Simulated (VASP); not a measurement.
Wanted: the native input for a VASP 6.6.1 run.

```
Task                   : single point
Functional             : r2SCAN
Potentials or basis    : VASP PAW PBE potentials, release 64 (Cu, O)
Cutoff                 : 520 eV
k mesh                 : 10 × 10 × 10
Occupations            : fermi-dirac, width 0.05 eV
Spin                   : no spin polarisation
Further INCAR settings : ALGO = Normal; EDIFF = 1e-06
```

The structure of CuO lies in POSCAR:

```
CuO
1.0
    0.0000000000      2.3272527300      2.3272527300
    2.3272527300      0.0000000000      2.3272527300
    2.3272527300      2.3272527300      0.0000000000
Cu O
1 1
Direct
    0.0000000000      0.0000000000      0.0000000000
    0.2500000000      0.2500000000      0.2500000000
```

Measurements of this composition are mostly on another form, of space group No. 15.

The input as run:

INCAR

```
SYSTEM = CuO
  PREC = Accurate
  ENCUT = 520
  EDIFF = 1E-6
  ISMEAR = -1
  SIGMA = 0.05
  LREAL = .False.
  LASPH = .True.
  NELM = 60
  ALGO = Normal
  ISIF = 2
  LWAVE = .False.
  LCHARG = .False.
  METAGGA = R2SCAN
  LMIXTAU = .True.
```

KPOINTS

```
Automatic mesh
0
Gamma
  10 10 10
  0 0 0
```

Potentials or basis: VASP PAW PBE potentials, release 64 (Cu, O).

Launch:

```bash
$ cat potpaw_PBE.64/Cu/POTCAR potpaw_PBE.64/O/POTCAR > POTCAR
$ mpirun -np 1 vasp_std > vasp.out
```

It gave:

* Pressure: -14.5 GPa
* Band gap on the k mesh: none (metal or under the smearing width)

Caveat: the PAW data sets were made with another functional, which shifts forces and pressure a little; an odd number of electrons without spin polarisation forces a metal; a magnetic or distorted state may lie lower; the run has no spin polarisation; semilocal functionals often make such compounds metallic where correlation or magnetic order opens a gap, which also shifts bond lengths.

It took 28 s on 1 thread of Intel(R) Xeon(R) Platinum 8488C (Sapphire Rapids), on a shared host, peak memory 0.15 GiB.
